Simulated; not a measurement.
Geometry optimisation: input, command and trajectory.

```yaml
crystal:
  lattice:
    - [0.0, 3.6473138899, 3.6473138899]
    - [3.6473138899, 0.0, 3.6473138899]
    - [3.6473138899, 3.6473138899, 0.0]
  atoms:
    - { symbol: Mn, position: [0.5, 0.5, 0.5], spin: 2.37 }
    - { symbol: Sn, position: [0.0, 0.0, 0.0] }
    - { symbol: B, position: [0.25, 0.25, 0.25], spin: -0.11 }
    - { symbol: B, position: [0.75, 0.75, 0.75], spin: -0.11 }
    - { symbol: O, position: [0.7658, 0.2342, 0.2342], spin: -0.17 }
    - { symbol: O, position: [0.2342, 0.7658, 0.2342], spin: -0.17 }
    - { symbol: O, position: [0.2342, 0.7658, 0.7658], spin: -0.17 }
    - { symbol: O, position: [0.7658, 0.2342, 0.7658], spin: -0.17 }
    - { symbol: O, position: [0.2342, 0.2342, 0.7658], spin: -0.17 }
    - { symbol: O, position: [0.7658, 0.7658, 0.2342], spin: -0.17 }
basis:
  ecutwfc: 420
kpoints:
  mp_grid: { grid: [4, 4, 4] }
hamiltonian:
  xc: pbe
scf:
  occupations: { method: gaussian, width: 0.1 }
  lower_state_search: "off"
output:
  forces: true
  stress: true
  eigenvalues: true
  populations: true
magnetization:
  spin_polarized: true
relax:
  adjacent_minimum: "off"
  f_tol: 0.04
  max_steps: 70
  cell: { stress_tol: 0.4 }
```

```bash
dft run input.yaml --threads 1 --pin off --max-ram 2560MiB --backend cpu --events-out ev --progress --plain --runs-dir out
```

These are results of DFT PBE, scalar-relativistic, plane waves, PAW, not measurements.

Of 8 frames 8 are shown, positions in Å and forces in eV/Å; the SCF threshold varies from step to step. Steps run on the plane waves of an earlier cell, with a Pulay correction in the pressure. The basis is chosen afresh for the last frame, the zero of the energies, and at times for earlier ones too; energy and pressure step there, also at an unchanged geometry. Here that happened at step 6 (-14 meV/atom, 1.6 GPa); the frames before carry an error of that size.

```xyz
10
Lattice="0.0000 3.6473 3.6473 3.6473 0.0000 3.6473 3.6473 3.6473 0.0000" Properties=species:S:1:pos:R:3:forces:R:3 pbc="T T T" step=1 free_energy_over_end_meV_per_atom=1088.81 pressure_GPa=67.67
Mn    3.6473    3.6473    3.6473    0.0000    0.0000    0.0000
Sn    0.0000    0.0000    0.0000    0.0000    0.0000    0.0000
B     1.8237    1.8237    1.8237    0.0000    0.0000    0.0000
B     5.4710    5.4710    5.4710    0.0000    0.0000    0.0000
O     1.7084    3.6473    3.6473   15.0305    0.0000    0.0000
O     3.6473    1.7084    3.6473    0.0000   15.0305    0.0000
O     5.5862    3.6473    3.6473  -15.0305    0.0000    0.0000
O     3.6473    5.5862    3.6473    0.0000  -15.0305    0.0000
O     3.6473    3.6473    1.7084    0.0000    0.0000   15.0305
O     3.6473    3.6473    5.5862    0.0000    0.0000  -15.0305
10
Lattice="0.0000 3.7892 3.7892 3.7892 0.0000 3.7892 3.7892 3.7892 0.0000" Properties=species:S:1:pos:R:3:forces:R:3 pbc="T T T" step=2 free_energy_over_end_meV_per_atom=111.64 pressure_GPa=8.01
Mn    3.7892    3.7892    3.7892    0.0000    0.0000    0.0000
Sn    0.0000    0.0000    0.0000    0.0000    0.0000    0.0000
B     1.8946    1.8946    1.8946    0.0000    0.0000    0.0000
B     5.6838    5.6838    5.6838    0.0000    0.0000    0.0000
O     1.9179    3.7892    3.7892    3.7956    0.0000    0.0000
O     3.7892    1.9179    3.7892    0.0000    3.7956    0.0000
O     5.6604    3.7892    3.7892   -3.7956    0.0000    0.0000
O     3.7892    5.6604    3.7892    0.0000   -3.7956    0.0000
O     3.7892    3.7892    1.9179    0.0000    0.0000    3.7956
O     3.7892    3.7892    5.6604    0.0000    0.0000   -3.7956
10
Lattice="0.0000 3.7733 3.7733 3.7733 0.0000 3.7733 3.7733 3.7733 0.0000" Properties=species:S:1:pos:R:3:forces:R:3 pbc="T T T" step=3 free_energy_over_end_meV_per_atom=24.78 pressure_GPa=7.40
Mn    3.7733    3.7733    3.7733    0.0000    0.0000    0.0000
Sn    0.0000    0.0000    0.0000    0.0000    0.0000    0.0000
B     1.8867    1.8867    1.8867    0.0000    0.0000    0.0000
B     5.6600    5.6600    5.6600    0.0000    0.0000    0.0000
O     1.9774    3.7733    3.7733    0.7130    0.0000    0.0000
O     3.7733    1.9774    3.7733    0.0000    0.7130    0.0000
O     5.5693    3.7733    3.7733   -0.7130    0.0000    0.0000
O     3.7733    5.5693    3.7733    0.0000   -0.7130    0.0000
O     3.7733    3.7733    1.9774    0.0000    0.0000    0.7130
O     3.7733    3.7733    5.5693    0.0000    0.0000   -0.7130
10
Lattice="0.0000 3.8072 3.8072 3.8072 0.0000 3.8072 3.8072 3.8072 0.0000" Properties=species:S:1:pos:R:3:forces:R:3 pbc="T T T" step=4 free_energy_over_end_meV_per_atom=15.06 pressure_GPa=2.06
Mn    3.8072    3.8072    3.8072    0.0000    0.0000    0.0000
Sn    0.0000    0.0000    0.0000    0.0000    0.0000    0.0000
B     1.9036    1.9036    1.9036    0.0000    0.0000    0.0000
B     5.7108    5.7108    5.7108    0.0000    0.0000    0.0000
O     2.0067    3.8072    3.8072    0.1784    0.0000    0.0000
O     3.8072    2.0067    3.8072    0.0000    0.1784    0.0000
O     5.6077    3.8072    3.8072   -0.1784    0.0000    0.0000
O     3.8072    5.6077    3.8072    0.0000   -0.1784    0.0000
O     3.8072    3.8072    2.0067    0.0000    0.0000    0.1784
O     3.8072    3.8072    5.6077    0.0000    0.0000   -0.1784
10
Lattice="0.0000 3.8206 3.8206 3.8206 0.0000 3.8206 3.8206 3.8206 0.0000" Properties=species:S:1:pos:R:3:forces:R:3 pbc="T T T" step=5 free_energy_over_end_meV_per_atom=14.76 pressure_GPa=0.12
Mn    3.8206    3.8206    3.8206    0.0000    0.0000    0.0000
Sn    0.0000    0.0000    0.0000    0.0000    0.0000    0.0000
B     1.9103    1.9103    1.9103    0.0000    0.0000    0.0000
B     5.7309    5.7309    5.7309    0.0000    0.0000    0.0000
O     2.0177    3.8206    3.8206    0.0191    0.0000    0.0000
O     3.8206    2.0177    3.8206    0.0000    0.0191    0.0000
O     5.6236    3.8206    3.8206   -0.0191    0.0000    0.0000
O     3.8206    5.6236    3.8206    0.0000   -0.0191    0.0000
O     3.8206    3.8206    2.0177    0.0000    0.0000    0.0191
O     3.8206    3.8206    5.6236    0.0000    0.0000   -0.0191
10
Lattice="0.0000 3.8206 3.8206 3.8206 0.0000 3.8206 3.8206 3.8206 0.0000" Properties=species:S:1:pos:R:3:forces:R:3 pbc="T T T" step=6 free_energy_over_end_meV_per_atom=0.60 pressure_GPa=1.72
Mn    3.8206    3.8206    3.8206    0.0000    0.0000    0.0000
Sn    0.0000    0.0000    0.0000    0.0000    0.0000    0.0000
B     1.9103    1.9103    1.9103    0.0000    0.0000    0.0000
B     5.7309    5.7309    5.7309    0.0000    0.0000    0.0000
O     2.0177    3.8206    3.8206    0.0086    0.0000    0.0000
O     3.8206    2.0177    3.8206    0.0000    0.0086    0.0000
O     5.6236    3.8206    3.8206   -0.0086    0.0000    0.0000
O     3.8206    5.6236    3.8206    0.0000   -0.0086    0.0000
O     3.8206    3.8206    2.0177    0.0000    0.0000    0.0086
O     3.8206    3.8206    5.6236    0.0000    0.0000   -0.0086
10
Lattice="0.0000 3.8326 3.8326 3.8326 0.0000 3.8326 3.8326 3.8326 0.0000" Properties=species:S:1:pos:R:3:forces:R:3 pbc="T T T" step=7 free_energy_over_end_meV_per_atom=0.47 pressure_GPa=0.18
Mn    3.8326    3.8326    3.8326    0.0000    0.0000    0.0000
Sn    0.0000    0.0000    0.0000    0.0000    0.0000    0.0000
B     1.9163    1.9163    1.9163    0.0000    0.0000    0.0000
B     5.7489    5.7489    5.7489    0.0000    0.0000    0.0000
O     2.0242    3.8326    3.8326    0.0080    0.0000    0.0000
O     3.8326    2.0242    3.8326    0.0000    0.0080    0.0000
O     5.6410    3.8326    3.8326   -0.0080    0.0000    0.0000
O     3.8326    5.6410    3.8326    0.0000   -0.0080    0.0000
O     3.8326    3.8326    2.0242    0.0000    0.0000    0.0080
O     3.8326    3.8326    5.6410    0.0000    0.0000   -0.0080
10
Lattice="0.0000 3.8326 3.8326 3.8326 0.0000 3.8326 3.8326 3.8326 0.0000" Properties=species:S:1:pos:R:3:forces:R:3 pbc="T T T" step=8 free_energy_over_end_meV_per_atom=0.00 pressure_GPa=0.23
Mn    3.8326    3.8326    3.8326    0.0000    0.0000    0.0000
Sn    0.0000    0.0000    0.0000    0.0000    0.0000    0.0000
B     1.9163    1.9163    1.9163    0.0000    0.0000    0.0000
B     5.7489    5.7489    5.7489    0.0000    0.0000    0.0000
O     2.0242    3.8326    3.8326    0.0077    0.0000    0.0000
O     3.8326    2.0242    3.8326    0.0000    0.0077    0.0000
O     5.6410    3.8326    3.8326   -0.0077    0.0000    0.0000
O     3.8326    5.6410    3.8326    0.0000   -0.0077    0.0000
O     3.8326    3.8326    2.0242    0.0000    0.0000    0.0077
O     3.8326    3.8326    5.6410    0.0000    0.0000   -0.0077
```

The start puts this composition into another compound's structure type, which needn't suit it. At the end the space group is Fm-3m (tolerance 0.05 Å).

It took 110 s on 1 thread of Intel(R) Xeon(R) Processor @ 2.50GHz (Skylake/Cascade Lake), on a shared host, peak memory 0.49 GiB.

The k mesh is coarse. The cell holds one magnetic atom, so it can only be ferromagnetic; an antiferromagnetic order may lie lower.